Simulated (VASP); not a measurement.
Runs of VASP 6.6.1 on CeN. The structure is cubic, space group Fm-3m (No. 225). Conventional cell: a = 5.011 Å, b = 5.011 Å, c = 5.011 Å, α = 90.00°, β = 90.00°, γ = 90.00°. Ce (site symmetry m-3m) is surrounded by 6 N at 2.51 Å. Around N (site symmetry m-3m) lie 6 Ce at 2.51 Å. The cell was built by a generator and isn't the measured one.

| task | spin | cell | cutoff (eV) | pressure (GPa) | moment (μB) | relaxed volume (Å³/atom) |
| --- | --- | --- | --- | --- | --- | --- |
| relaxation of cell and atoms | collinear, ferromagnetic start | relaxed | 600 | 0.0 | 0.02 | (b) |
| relaxation of cell and atoms | collinear, ferromagnetic start, SOC | relaxed | 600 | 0.0 | 0.12 | 16.13 |
| band structure | collinear, ferromagnetic start | as given | 520 | (a) | 0.01 | - |
| band structure | collinear, ferromagnetic start, SOC | as given | 520 | 3.9 | (c) | - |

Alike in all rows: level PBE; potentials or basis VASP PAW PBE potentials, release 64 (Ce, N); k mesh 7 × 7 × 7; smearing fermi-dirac 0.05 eV.

Q: Estimate the missing entries.

A: (a) 3.7; (b) 16.11; (c) 0.05.

Caveats: the magnetic or orbital state may not be the lowest; without U or exact exchange the f levels are misplaced, which can close gaps and shift moments and volumes.

Wall-clock times with 2 atoms in the input: PBE cell relaxation, 4.3 min; PBE band structure, 5.8 min; PBE cell relaxation with spin-orbit coupling, 15 min; PBE band structure with spin-orbit coupling, 20 min. They ran on one MPI rank of Intel Xeon Platinum 8175M (Skylake/Cascade Lake). Each time covers all that its run computed. The hosts were shared with other jobs, which can slow a run.
